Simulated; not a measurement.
Method: DFT PBE, scalar-relativistic, plane waves, PAW. All cells share a 420 eV cutoff and Γ-centred k meshes spaced at most about 0.3 Å⁻¹ (2π included). No spin polarisation.

All energies are static (0 K, no zero-point motion).

Two relaxed structures of MgCd3S4:

A.

```xyz
8
Lattice="3.8442 0.0000 0.0000 0.0000 3.8442 0.0000 0.0000 0.0000 10.8939" Properties=species:S:1:pos:R:3 pbc="T T T"
Mg    0.0000    0.0000    5.4469
Cd    0.0000    0.0000    0.0000
Cd    1.9221    1.9221    2.7521
Cd    1.9221    1.9221    8.1418
S     0.0000    0.0000    2.7908
S     1.9221    1.9221    5.4469
S     0.0000    0.0000    8.1031
S     1.9221    1.9221    0.0000
```

B.

```xyz
8
Lattice="3.8459 -5.4355 0.0000 3.8459 5.4355 0.0000 0.0000 0.0000 3.8458" Properties=species:S:1:pos:R:3 pbc="T T T"
Mg    3.8459    0.0000    0.0000
Cd    0.0000    0.0000    0.0000
Cd    1.9230    2.7178    1.9229
Cd    1.9230   -2.7178    1.9229
S     3.8459   -2.6759    0.0000
S     5.7039    0.0000    1.9229
S     1.9880    0.0000    1.9229
S     3.8459    2.6759    0.0000
```

Problem. Which arrangement of the elements on these sites is preferred, and by what margin?

Solution. They are level within the accuracy (under 1 meV/atom apart). The two share one framework of sites and differ in which element sits where. A has Mg and Cd ordered on rock salt sites, space group P4/mmm (No. 123), 20.1 Å³/atom and a gap of 0.25 eV on its mesh; B has Mg and Cd ordered on rock salt sites, space group Cmmm (No. 65), 20.1 Å³/atom and a gap of 0.26 eV. Counting S atoms around Cd and Mg (those within 1.25 times the shortest such distance or 1.15 times the sum of covalent radii), A and B both have Mg 6, Cd 6. In A, Mg is surrounded by 6 S at 2.66–2.72 Å; Cd on a site of symmetry 4/mmm is surrounded by 6 S at 2.72–2.79 Å; around S on a site of symmetry 4mm lie 1 Mg at 2.66 Å and 5 Cd at 2.72–2.79 Å; 3 more sites not described. In B, Mg is surrounded by 6 S at 2.67–2.68 Å; Cd on a site of symmetry mmm is surrounded by 6 S at 2.76–2.77 Å; around S on a site of symmetry m2m lie 1 Mg at 2.68 Å and 5 Cd at 2.72–2.76 Å; 2 more sites not described. Both come from invented guesses. Shaken at random and relaxed again, A came back. The lowest form computed isn't among them: it has Mg and Cd ordered on zinc blende sites, space group P-43m (No. 215), 25.2 Å³/atom and lies 112 meV/atom below the best shown.

Kohn–Sham gaps at this level usually fall short of measured ones. Cells without such a test can be saddle points.
